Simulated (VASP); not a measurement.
Something may be wrong with this VASP 6.6.1 calculation of FeP.

File INCAR:

```
SYSTEM = FeP
  PREC = Accurate
  ENCUT = 520
  EDIFF = 1E-6
  ISMEAR = -1
  SIGMA = 0.05
  LREAL = .FALSE.
  LASPH = .TRUE.
  NELM = 75
  ALGO = Fast
  ISIF = 2
  LWAVE = .FALSE.
  LCHARG = .FALSE.
  ISPIN = 2
  MAGMOM = 4.5 4.5 0 0
  LORBIT = 11
  LMAXMIX = 4
  GGA = PE
  NBANDS = 25
  NUPDOWN = 60
```

File KPOINTS:

```
regular mesh
0
G
  5 8 9
  0 0 0
```

Contents of POSCAR:

```
FeP
1.0
    0.0000000000      1.5593800000      6.9012400000
   -2.7009400000      0.0000000000      0.0000000000
    0.0000000000     -1.5593800000      3.4506200000
Fe P
2 2
Direct
    0.5000000000      0.0000000000      0.5000000000
    0.0000000000      0.5000000000      0.5000000000
    0.0000000000      0.0000000000      0.0000000000
    0.5000000000      0.5000000000      0.0000000000
```

Potentials or basis: VASP PAW PBE potentials, release 64 (Fe, P).

Launch:

```sh
$ cat potpaw_PBE.64/Fe/POTCAR potpaw_PBE.64/P/POTCAR > POTCAR
$ mpirun -np 1 vasp_std > vasp.out
```

OUTCAR:

```text
SYSTEM = FeP
   PREC = Accurate
   ENCUT = 520
   EDIFF = 1E-6
   ISMEAR = -1
   LREAL = .FALSE.
   LASPH = .TRUE.
   NELM = 75
   ISIF = 2
   ISPIN = 2
   LORBIT = 11
   GGA = PE
   NUPDOWN = 60

 ion  position               nearest neighbor table
   1  0.500  0.000  0.500-   3 2.33   3 2.33   4 2.33   4 2.33   4 2.33   4 2.33   2 2.70   2 2.70
                             2 2.70   2 2.70
   2  0.000  0.500  0.500-   4 2.33   4 2.33   3 2.33   3 2.33   3 2.33   3 2.33   1 2.70   1 2.70
                             1 2.70   1 2.70
   3  0.000  0.000  0.000-   1 2.33   1 2.33   2 2.33   2 2.33   2 2.33   2 2.33   4 2.70   4 2.70
                             4 2.70   4 2.70
   4  0.500  0.500  0.000-   2 2.33   2 2.33   1 2.33   1 2.33   1 2.33   1 2.33   3 2.70   3 2.70
                             3 2.70   3 2.70

  LATTYP: Found a simple monoclinic cell.
 ALAT       =     3.7866138394
 B/A-ratio  =     0.7132863594
[... 182 lines left out ...]
   EDIFF  = 0.1E-05   stopping-criterion for ELM
   LREAL  =      F    real-space projection
   EDIFFG = 0.1E-04   stopping-criterion for IOM
   NSW    =      0    number of steps for IOM
   IBRION =     -1    ionic relax: 0-MD 1-quasi-New 2-CG
   NFREE  =      0    steps in history (QN), initial steepest desc. (CG)
   ISIF   =      2    stress and relaxation
   ISYM   =      2    0-nonsym 1-usesym 2-fastsym
   POTIM  = 0.5000    time-step for ionic-motion
   TEBEG  =    0.0;   TEEND  =   0.0 temperature during run
   PSTRESS=    0.0 pullay stress
   NELECT =      26.0000    total number of electrons
   NUPDOWN=      60.0000    fix difference up-down
   EMIN   =  10.00;   EMAX   =-10.00  energy-range for DOS
   EFERMI =   0.00;   METHOD = LEGACY
   ISMEAR =    -1;   SIGMA  =   0.05  broadening in eV -4-tet -1-fermi 0-gaus
   EFERMI_NEDOS =   21; number of points for ismear=-14 and -15
   IALGO  =     68    algorithm
   IMIX   =      4    mixing-type and parameters
     AMIX     =   0.40;   BMIX     =  1.00
     AMIX_MAG =   1.60;   BMIX_MAG =  1.00
  volume/ion in A,a.u.               =      10.90        73.56
  Fermi-wavevector in a.u.,A,eV,Ry     =   1.377963  2.603972 25.834493  1.898782
  Thomas-Fermi vector in A             =   2.503068
   LORBIT       =     11    0 simple, 1 ext, 2 COOP (PROOUT), +10 PAW based schemes
   GGA     = PE    functional components
   LHFCALC =     F    Hartree Fock is set to
   AEXX    =    0.0000 exact exchange contribution
   IVDW    =     0    specifies the selected vdW correction
   LEPSILON=     F    determine dielectric tensor
   LRPA    =     F    only Hartree local field effects (RPA)
 spin polarized calculation
 RMM-DIIS sequential band-by-band and
  energy-cutoff  :      520.00
  volume of cell :       43.60
 maximum number of plane-waves:      1192
 NGX is ok and might be reduce to    54
   NGX = 27   NGY = 11   NGZ = 15
```

On the terminal:

```text
POSCAR found type information on POSCAR FeP
 POSCAR found :  2 types and       4 ions
 scaLAPACK will be used
 LDA part: xc-table for (Slater+PW92), standard interpolation
 POSCAR, INCAR and KPOINTS ok, starting setup
 FFT: planning ... GRIDC
 FFT: planning ... GRID_SOFT
 FFT: planning ... GRID
 WAVECAR not read
 entering main loop
```

Q: How did it end, and where is the flaw?

A: The run was cut off at its time limit. The input holds a flaw that was put in on purpose: moment fixed beyond the electrons at hand (ISPIN = 2; NUPDOWN = 60).

Time and hardware: of two timed runs behind this (inputs of 4 atoms; 1 unconverged or failed), the shorter lasted 5.5 min of wall time and the longer 6 min, on one MPI rank of Intel Xeon Platinum 8488C (Sapphire Rapids). The hosts were shared, so the times are rough.
